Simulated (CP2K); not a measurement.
Crystal: AgAu.

```
Ag Au
1.0
     3.05738    0.00000    0.00000
     0.00000    3.05738    0.00000
     0.00000    0.00000    4.29529
Ag Au
1 1
Direct
  0.00000 0.00000 0.00000
  0.50000 0.50000 0.50000
```

The cell was built by a generator and needn't be a form met in nature.

Base run:

```yaml
Program: CP2K 2026.2
Functional: AM05
Potentials_or_basis: POTENTIAL_UZH Ag GTH-PBE-q11, Au GTH-PBE-q11; TZVP-MOLOPT-PBE-GTH basis
Density_cutoff: 9524 eV
k_mesh: 9 × 9 × 6
Occupations: fermi-dirac, width 0.05 eV
Spin: no spin polarisation
```

Its results: band gap on the k mesh none (metal or under the smearing width); pressure -14.3 GPa.

**Question.** The run is repeated on the same cell with these changes: functional from AM05 to optB88-vdW. What comes out?

**Answer.** Band gap on the k mesh none (metal or under the smearing width); pressure -7.5 GPa.

Caveats: the potentials were made for another functional, which shifts forces and pressure; the basis of atomic orbitals isn't converged, which shifts pressures, moduli and gaps.

Wall time of the runs with 2 atoms in the input: AM05 single point, 1.7 min; optB88-vdW single point, 1.7 min. They ran on one thread of Arm Neoverse V1. Launch command: `OMP_NUM_THREADS=1 cp2k.psmp -i agau_scf.inp -o agau_scf.out`. Each time covers all that its run computed. The hosts were shared with other jobs.
